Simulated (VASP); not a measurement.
# GeH: single point with HSE06

The system is GeH.

```
CELL_PARAMETERS angstrom
3.98656 0.00000 0.00000
-1.99328 3.45246 0.00000
0.00000 0.00000 4.70376
ATOMIC_POSITIONS crystal
Ge 0.33333 0.66667 0.57691
Ge 0.66667 0.33333 0.42309
H 0.33333 0.66667 0.90545
H 0.66667 0.33333 0.09455
```

Measurements of this composition are mostly on another form, of space group No. 186.

| Item | Value |
| --- | --- |
| Program | VASP 6.6.1 |
| Task | single point |
| Functional | HSE06 |
| Potentials or basis | VASP PAW PBE potentials, release 64 (Ge_d, H) |
| Cutoff | 520 eV |
| k mesh | 6 × 6 × 4 |
| Occupations | gaussian, width 0.05 eV |
| Spin | no spin polarisation |
| Grid for exact exchange (PRECFOCK) | Fast |
| Screening parameter | 0.2 1/A |
| Further INCAR settings | ALGO = Normal; EDIFF = 1e-06 |

The pressure is 1.8 GPa. The largest force is 0.298 eV/Å and the band gap on the k mesh is 1.88 eV, direct.

Forces in eV/Å, atoms in the order of the input:
```
Ge   0.000  0.000  0.298
Ge   0.000  0.000 -0.298
H    0.000  0.000 -0.254
H    0.000  0.000  0.254
```

Stress tensor (GPa, compression positive):
```
2.56 0.00 0.00
0.00 2.56 0.00
0.00 0.00 0.20
```

Levels at points of the mesh, in eV from the valence-band top:
```
           k point  band 11  band 12  band 13  band 14  band 15  band 16  band 17  band 18  band 19
(0.00, 0.00, 0.00)   -12.81    -5.93    -3.83    -0.14    -0.14     2.00     4.93     4.93     6.23
(0.50, 0.00, 0.00)   -10.63    -8.71    -3.39    -3.02    -1.90     2.55     4.12     4.13     8.71
(0.00, 0.00, 0.50)   -12.40    -8.04    -1.79     0.00     0.00     1.88     5.07     5.07     6.52
(0.50, 0.00, 0.50)   -10.23    -8.55    -5.09    -3.76    -1.73     2.74     5.29     6.72     8.36
```

Wall time 40 min on 1 thread of Intel(R) Xeon(R) Platinum 8488C (Sapphire Rapids) (shared host), peak memory 0.3 GiB.

Caveat: the PAW data sets were made with another functional, which shifts forces and pressure a little. A k mesh can miss the band edges.
